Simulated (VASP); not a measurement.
# ZnSe: transport in the constant relaxation-time approximation, by functional and spin-orbit coupling

ZnSe, F-43m (no. 216), 2 atoms in the cell.

| Functional | Spin-orbit coupling | Variation | Dense mesh (KPOINTS_ELPH) | Electron mobility at 300 K (cm^2/(V s)) | Hole mobility at 300 K (cm^2/(V s)) | Electrons less holes for that mobility (10^18 cm^-3) | Holes less electrons for that mobility (10^18 cm^-3) | Seebeck coefficient under electron doping at 300 K (uV/K) |
|---|---|---|---|---|---|---|---|---|
| PBE | no | as recommended | 49 × 49 × 49 | 206 | 28 | 1.00 | 1.00 | -189 |
| PBEsol | no | as recommended | 49 × 49 × 49 | 224 | 29 | 1.00 | 1.00 | -180 |
| LDA | no | as recommended | 49 × 49 × 49 | 241 | 29 | 1.00 | 1.00 | -172 |
| r2SCAN | no | as recommended | 49 × 49 × 49 | 163 | 28 | 1.00 | 1.00 | -217 |
| PBE | no | no spin-orbit coupling, the same coarser mesh | 33 × 33 × 33 | 238 | 29 | 1.00 | 1.00 | -195 |
| PBE | no | range of temperatures, another relaxation time | 49 × 49 × 49 | 2062 | 282 | 1.00 | 1.00 | -189 |
| PBE | no | linear energy grid | 49 × 49 × 49 | 206 | 28 | 1.00 | 1.00 | -189 |
| PBE | no | band velocities written | 8 × 8 × 8 | 49 | 36 | 1.00 | 1.00 | -132 |
| PBE | no | carriers typed another way | 49 × 49 × 49 | 206 | 28 | 1.00 | 1.00 | -189 |
| PBE | yes | spin-orbit coupling on, coarser mesh | 33 × 33 × 33 | 240 | 27 | 1.00 | 1.00 | -193 |

Limits: Conductivity, mobility and heat conductivity scale with the typed relaxation time, here the same at all temperatures, so the change of scattering with temperature is missing; convergence in the dense mesh isn't shown: a finer one can change the values by tens of percent, and electrons in a sharp valley severalfold.

## Input of the first row

INCAR:
```
SYSTEM = ZnSe
PREC = Accurate ; ENCUT = 360
EDIFF = 1E-8 ; LREAL = .False.
LASPH = .True. ; LWAVE = .False.
LCHARG = .False. ; ALGO = Normal
NELM = 100 ; ISMEAR = 0
SIGMA = 0.01 ; EFERMI = MIDGAP
GGA = PE ; ELPH_MODE = TRANSPORT
ELPH_SCATTERING_APPROX = CRTA ; TRANSPORT_RELAXATION_TIME = 1E-14
ELPH_ISMEAR = -24 ; ELPH_SELFEN_TEMPS = 200 300 400 600 800
ELPH_SELFEN_CARRIER_DEN = -1e20 -1e19 -1e18 -1e17 1e17 1e18 1e19 1e20 ; TRANSPORT_NEDOS = 2001
ELPH_FERMI_NEDOS = 2001 ; KPAR = 4
```

KPOINTS:
```
k-points
0
Gamma
  6 6 6
```

KPOINTS_ELPH:
```
Automatic mesh
0
Gamma
  49 49 49
  0 0 0
```

POSCAR:
```
ZnSe
1.0
    0.0000000000      2.8338000000      2.8338000000
    2.8338000000      0.0000000000      2.8338000000
    2.8338000000      2.8338000000      0.0000000000
Se Zn
1 1
Direct
    0.7500000000      0.7500000000      0.7500000000
    0.0000000000      0.0000000000      0.0000000000
```

Commands:
```
cat potpaw_PBE.64/Se/POTCAR potpaw_PBE.64/Zn/POTCAR > POTCAR
mpirun -np 4 vasp_std > vasp.out
```

Changes of the last row against the first:
```
+ LSORBIT = True
+ GGA_COMPAT = False
+ MAGMOM = 6*0
- mpirun -np 4 vasp_std > vasp.out
+ mpirun -np 4 vasp_ncl > vasp.out
(KPOINTS_ELPH)
-  49 49 49
+  33 33 33
```

VASP 6.6.1 took 191 s on 4 cores (Intel Xeon Platinum 8488C (Sapphire Rapids)), a shared host.
